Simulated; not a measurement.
Computed with an electronic-structure code, DFT PBE, scalar-relativistic, plane waves, PAW. Several structures of Zr2F3 were relaxed, and the powder pattern of one of them was computed from 10° to 70° in 2θ (λ = 1.5406 Å; lines under 1 % are left out).

Cu Kα1 powder pattern (kinematic, no thermal factors).
```csv
2θ (°),relative intensity
11.61,15
17.60,100
23.34,15
29.39,31
29.95,38
32.23,2
34.95,35
35.33,2
35.63,11
38.32,9
39.73,6
42.46,23
43.04,17
46.98,2
47.22,10
47.73,7
50.55,6
51.05,5
51.26,8
53.32,18
54.64,4
57.38,8
60.20,4
60.33,6
60.52,9
60.76,2
60.96,3
62.25,4
63.56,6
63.79,2
65.24,5
66.76,1
67.43,2
68.70,6
69.22,2
69.40,4
```

**Question.** Which structure gives it?
1.

Space group R-3m:H (No. 166). a = 7.079 Å, b = 7.079 Å, c = 6.040 Å, α = 90.00°, β = 90.00°, γ = 120.00°
```tsv
atom	site	symmetry	x	y	z
Zr	6c	3m	0.0000	0.0000	0.7352
F	9d	.2/m	0.8333	0.6667	0.1667
```

2.

Space group Pmmm (No. 47). a = 2.981 Å, b = 5.035 Å, c = 7.615 Å, α = 90.00°, β = 90.00°, γ = 90.00°
| atom | site | symmetry | x | y | z |
| --- | --- | --- | --- | --- | --- |
| Zr | 2s | mm2 | 0.5000 | 0.0000 | 0.7749 |
| F | 2o | m2m | 0.5000 | 0.7540 | 0.0000 |
| F | 1d | mmm | 0.5000 | 0.0000 | 0.5000 |

3.

Space group P-4m2 (No. 115). a = 3.156 Å, b = 3.156 Å, c = 6.940 Å, α = 90.00°, β = 90.00°, γ = 90.00°
```tsv
atom	site	symmetry	x	y	z
Zr	2g	2mm.	0.5000	0.0000	0.2416
F	2g	2mm.	0.0000	0.5000	0.4207
F	1b	-4m2	0.5000	0.5000	0.0000
```

**Answer.** 2. Its strongest line, at 2θ = 17.60°, has d = λ/(2 sin θ) = 5.035 Å and is the (0 1 0) reflection of the conventional Pmmm cell with a = 2.981 Å, b = 5.035 Å, c = 7.615 Å. The others have their strongest lines at 25.1° (1); 31.1° (3).

The cells needn't be stable.
